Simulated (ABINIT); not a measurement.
A run of ABINIT 10.8.3 (patched build):

run.abi

```
pp_dirpath "./"
pseudos "Sn.GGA_PBE-JTH.xml, S.GGA_PBE-JTH.xml"

acell 3*1.0 Angstrom
rprim
     3.9251993200     0.0000000000     0.0000000000
    -1.9625996600     3.3993223300     0.0000000000
     0.0000000000     0.0000000000     6.5663059100
ntypat 2
znucl 50 16
natom 4
typat 1 1 2 2
xred
     0.0000000000     0.0000000000     0.0000000000
     0.0000000000     0.0000000000     0.5000000000
     0.3333333300     0.6666666700     0.2500000000
     0.6666666700     0.3333333300     0.7500000000
chkprim 0
chksymtnons 0
tolsym 1.0e-6

ecut 544.227725 eV
pawecutdg 40.0

kptopt 1
ngkpt 8 8 4
nshiftk 1
shiftk 0.0 0.0 0.0

ixc 11

nband 24
occopt 3
tsmear 0.05 eV

nstep 100
tolvrs 1.0e-9

iomode 3
prtwf 0
prtden 0
prteig 0
prtebands 0
enunit 2

ionmov 22
ntime 60
tolmxf 0.0005
optcell 2
dilatmx 1.15
ecutsm 0.5
chkdilatmx 0
```

Potentials or basis: JTH PAW PBE v2.0.

Run with:

```bash
$ abinit run.abi > log 2>&1
```

Hardware: 1 thread of Arm Neoverse V2, with other jobs on the host.

Task: How long does it take, and how much memory?

Result: Run time: 8.9 min on 1 thread of Arm Neoverse V2, on a shared host, peak memory 0.22 GiB. Counts: scf iterations 70, k points 30, bands 24, plane waves 3869, ion steps 7.
